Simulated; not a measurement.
**Run, CsAgF₃**

input.yaml

```yaml
crystal:
  lattice:
    - [4.42749803, -0.07223337, 0.01511602]
    - [-0.07223337, 4.34713229, -0.0998544]
    - [0.01511602, -0.0998544, 4.4095437]
  atoms:
    - { symbol: Cs, position: [0.961857, 0.967126, 0.984881] }
    - { symbol: Ag, position: [0.536235, 0.46729, 0.475541] }
    - { symbol: F, position: [0.002963, 0.490921, 0.502968] }
    - { symbol: F, position: [0.521782, 0.98047, 0.483762] }
    - { symbol: F, position: [0.476441, 0.494985, 0.977735] }
kpoints:
  mp_grid: { grid: [4, 4, 4], shift: [0.5, 0.0, 0.0] }
magnetization:
  spin_polarized: false
scf:
  occupations: { method: fermi_dirac, width: 0.0165 }
  lower_state_search: "off"
  max_iter: 200
hamiltonian:
  pseudopotentials: { kind: paw }
  xc: pbesol
basis:
  ecutwfc: 420
  fft_grid_basis: typed
output:
  forces: true
  stress: true
  eigenvalues: true
  bader: true
  populations: true
  elf: true
  write_potential: true
  volumetric_format: npy
  dos:
    e_range: [-12, 8]
    de: 0.05
    projected: { site_lists: { Ag: [Ag], Cs: [Cs], F: [F] } }
checkpoint:
  read: saved_state
```

The saved state is an earlier solution for the same cell, perhaps on another mesh. 

Parts of the output:

```
SCF iter   1: F=—  Δρ=1.07e-3  dr2=2.90e-4
SCF iter   2: F=—  Δρ=4.28e-4  dr2=1.09e-4
SCF iter   3: F=—  Δρ=2.20e-4  dr2=3.17e-5
SCF iter   4: F=—  Δρ=1.25e-4  dr2=1.14e-5
SCF iter   5: F=—  Δρ=1.00e-4  dr2=7.39e-6
SCF iter   6: F=—  Δρ=4.57e-5  dr2=1.28e-6
SCF iter   7: F=—  Δρ=2.52e-5  dr2=4.92e-7
SCF iter   8: F=—  Δρ=1.73e-5  dr2=2.04e-7
SCF iter   9: F=-15510.0205 eV  Δρ=7.19e-6  dr2=4.17e-8
Free energy (F): -15510.0205 eV
Harris-Foulkes:  -15510.0205 eV  (|F-HF|=3.26e-8)
Internal energy: -15510.0169 eV  (E = F + TS)
E sigma→0 (E₀):  -15510.0187 eV
Entropy (-TS):   -0.0036 eV (-0.714 meV/atom)
Fermi energy:    6.2385 eV
--- Per-component energies (eV) ---
  E_band       = -482.4588
  E_kinetic    = 1284.1831
  E_local      = -5578.0643  (includes V_loc(G=0)·N_el)
  E_nonlocal   = 338.2202
  E_hartree    = 2382.3592
  E_xc         = -590.8890
  E_vxc        = -662.9147  (∫ρ·V_xc dr)
  E_paw        = -9398.1508  (= ΣΔE_a)
  E_vpaw       = -628.5987  (= ΣTr[D̂ρ^β])
  E_aug_tail   = 0.0063  (compensation charges beyond the density's cutoff)
  E_ewald      = -3948.2758
  E_core_change = 0.5942  (= ΣΔE_core)
  E_smearing   = -0.0036  (= −TS)
--- Forces (eV/Å), atoms counted from 1 ---
  atom   1  Cs     0.4885     0.1994     0.0288
  atom   2  Ag    -1.7321     0.7334     0.1426
  atom   3  F      1.0947    -0.2024    -0.2133
  atom   4  F     -0.0915    -0.4813    -0.0170
  atom   5  F      0.2404    -0.2490     0.0588
--- Stress (GPa, compression-positive) ---
        1.4341       1.0584       0.1185
        1.0584       1.8429       0.9733
        0.1185       0.9733       1.1252
  P = ⅓ Tr σ = 1.4674 GPa (14.674 kbar)
--- Löwdin populations: 5 sites ---
  site symbol       q [e]
     0     Cs      8.1345
     1     Ag     17.8308
     2      F      7.6053
     3      F      7.6072
     4      F      7.6182
  spilling = 0.0042 (of n_electrons = 49.0000)
--- Bader charges: 5 sites ---
  site symbol  charge [e]  shift [e]
     0     Cs      0.9036     0.0000
     1     Ag      1.1419     0.0023
     2      F     -0.6771     0.0004
     3      F     -0.6791     0.0008
     4      F     -0.6893     0.0011
```

Total energies depend on the potentials used, so only differences within one code and one set of settings carry meaning.

Origin: a known structure type with other elements, at an estimated volume, so it need not be a known compound. Caveats: many states at the Fermi level without spin polarisation, so a magnetic state may lie lower; the k mesh is coarse if the cell is a metal; atoms or cell far from equilibrium.

Run time: the run behind this (5 atoms in its input) needed 36 s of wall time on one thread (processor not recorded). The program was a development build.
